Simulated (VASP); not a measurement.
Wanted: the native input for a VASP 6.6.1 run.

```
Task                   : single point
Functional             : PBE
Potentials or basis    : VASP PAW PBE potentials, release 64 (Sn_d, S)
Cutoff                 : 520 eV
k mesh                 : 6 × 6 × 6
Occupations            : gaussian, width 0.01 eV
Spin                   : no spin polarisation
Dipole correction      : no
Further INCAR settings : ALGO = Fast; EDIFF = 1e-06; NBANDS = 20
```

The structure of SnS2 lies in POSCAR:

```
SnS2
1.0
    1.8307252305      1.0569697046      6.0176040142
   -1.8307252305      1.0569697046      6.0176040142
    0.0000000000     -2.1139394093      6.0176040142
Sn S
1 2
Direct
    0.0000000000      0.0000000000      0.0000000000
    0.2523399205      0.2523399205      0.2523399205
    0.7476600795      0.7476600795      0.7476600795
```

The cell was built by a generator and needn't be a form met in nature.

The input as run:

INCAR

```
SYSTEM = SnS2
PREC     = Accurate       ! precision mode
ENCUT    = 520            ! plane-wave cutoff, eV
EDIFF    = 1E-6           ! SCF threshold, eV
ISMEAR   = 0              ! smearing method
SIGMA    = 0.01           ! smearing width, eV
LREAL    = .FALSE.        ! projectors in reciprocal space
LASPH    = .TRUE.         ! aspherical terms in the spheres
NELM     = 100            ! most SCF steps
ALGO     = Fast           ! electronic algorithm
ISIF     = 2              ! what is computed and relaxed
LWAVE    = .FALSE.        ! write WAVECAR
LCHARG   = .FALSE.        ! write CHGCAR
GGA      = PE             ! functional
NBANDS   = 20             ! bands
```

KPOINTS

```
regular mesh
0
G
  6 6 6
  0 0 0
```

Potentials or basis: VASP PAW PBE potentials, release 64 (Sn_d, S).

The run is started by

```sh
$ cat potpaw_PBE.64/Sn_d/POTCAR potpaw_PBE.64/S/POTCAR > POTCAR
$ mpirun -np 1 vasp_std > vasp.out
```

It gave:

```yaml
Pressure: 3.0 GPa
Largest_force: 0.203 eV/Å
Band_gap_on_the_k_mesh: 1.11 eV, indirect (least direct gap 1.30 eV)
```

Caveat: spin-orbit coupling is left out, which moves the levels of the heavy elements.

Wall time 2.3 min on 1 thread of Intel(R) Xeon(R) Platinum 8488C (Sapphire Rapids), with other jobs on the host, peak memory 0.32 GiB.
